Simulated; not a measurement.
Two states of CrHF$_{2}$

```
Cr F H
1.0
     3.13866    0.00000    0.00000
    -0.10611   -4.55416    0.00000
     0.00000    0.00000   18.15527
Cr F H
2 4 2
Cartesian
  -0.0015 -0.9709 3.8453
  1.4594 -3.3765 1.2302
  3.0140 -2.1011 0.5558
  1.5696 -2.3766 3.0678
  -0.0446 -4.5234 2.0999
  1.5665 -4.4177 4.7143
  -0.0088 -0.9566 1.3685
  1.5234 -3.4707 3.9700
```

Level: r2SCAN, with U_eff = 5.45 eV on Cr d (all-electron-ortho-atomic projectors); 500 eV; 6×4×1 Γ-centred mesh; gaussian occupations (width 0.0207 eV); the program, fixed geometry.

State A: Cr1 up, Cr2 up (collinear spin). State B: Cr1 up, Cr2 down (collinear spin).

Q: Compare the two self-consistent states.

A: State A is lower by 3.6 meV an atom at zero smearing.

```json
{"state": "A", "free energy (meV/atom)": "0.0", "largest moment in a small sphere (μB)": "3.70", "net moment (μB/cell)": "10.00", "gap on mesh (eV)": "0.22", "pressure (GPa)": "3.4", "largest force (eV/Å)": "4.09"}
{"state": "B", "free energy (meV/atom)": "3.6", "largest moment in a small sphere (μB)": "3.71", "net moment (μB/cell)": "0.00", "gap on mesh (eV)": "0.19", "pressure (GPa)": "3.4", "largest force (eV/Å)": "4.08"}
```

Origin: a slab in vacuum, so it need not be a known compound. Caveats: the exchange-correlation potential is rough where the density is thin; atoms or cell far from equilibrium; stress is the mean over slab and vacuum.

Time and hardware: two timed runs behind this (inputs of 8 atoms) needed 1.8 min of wall time each, on one thread (processor not recorded). The program was a development build.
